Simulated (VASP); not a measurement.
Here is a VASP 6.6.1 calculation.

Contents of INCAR:

```
SYSTEM = BaO
ALGO     = Normal         ! electronic algorithm
DIPOL    = 0.5 0.5 0.500
EDIFF    = 1E-6           ! SCF threshold, eV
EDIFFG   = -0.01          ! ionic threshold
ENCUT    = 700            ! plane-wave cutoff, eV
GGA      = PE             ! functional
IBRION   = 2              ! ionic algorithm
IDIPOL   = 3            
ISIF     = 2              ! what is computed and relaxed
ISMEAR   = 0              ! smearing method
KPAR     = 2            
LASPH    = .True.         ! aspherical terms in the spheres
LCHARG   = .False.        ! write CHGCAR
LDIPOL   = .True.       
LREAL    = .False.        ! projectors in reciprocal space
LWAVE    = .False.        ! write WAVECAR
NELM     = 120            ! most SCF steps
NSW      = 90             ! ionic steps
PREC     = Accurate       ! precision mode
SIGMA    = 0.03           ! smearing width, eV
```

File KPOINTS:

```
k-points
0
Gamma
  7 7 1
  0 0 0
```

File POSCAR:

```
BaO
1.0
    3.9682690800      0.0000000000      0.0000000000
    0.0000000000      3.9682690800      0.0000000000
    0.0000000000      0.0000000000     22.4179700000
Ba O
4 4
Direct
    0.0000000000      0.0000000000      0.3122495000
    0.5000000000      0.5000000000      0.4374165000
    1.0000000000      1.0000000000      0.5625835000
    0.5000000000      0.5000000000      0.6877505000
    0.5000000000      0.5000000000      0.3122495000
    0.0000000000      1.0000000000      0.4374165000
    0.5000000000      0.5000000000      0.5625835000
    0.0000000000      1.0000000000      0.6877505000
```

Potentials or basis: VASP PAW PBE potentials, release 64 (Ba_sv, O).

The run is started by

```bash
$ cat potpaw_PBE.64/Ba_sv/POTCAR potpaw_PBE.64/O/POTCAR > POTCAR
$ mpirun -np 2 vasp_std > vasp.out
```

Task: Predict the energy gained by relaxing.

Result: 18.5 meV/atom.

Task: Estimate the band gap on the k mesh.

Result: 2.07 eV, indirect (least direct gap 2.14 eV).

Final structure:
```xyz
8
Lattice="3.9683 0.0000 0.0000 0.0000 3.9683 0.0000 0.0000 0.0000 22.4180" Properties=species:S:1:pos:R:3 pbc="T T T"
Ba    3.9683    0.0000    7.0165
Ba    1.9841    1.9841    9.7751
Ba    0.0000    3.9683   12.6429
Ba    1.9841    1.9841   15.4015
O     1.9841    1.9841    7.1720
O     0.0000    0.0000    9.6541
O     1.9841    1.9841   12.7638
O     0.0000    0.0000   15.2460
```

Caveat: spin-orbit coupling is left out, which moves the levels of the heavy elements. Expect the measured gap to be larger: semilocal functionals such as PBE lack the derivative discontinuity.

Timing: the PBE relaxation behind this (8 atoms in its input) needed 9.8 min of wall time on 2 MPI ranks of Intel Xeon 6975P-C (Granite Rapids). The host was shared with other jobs, which can slow a run.
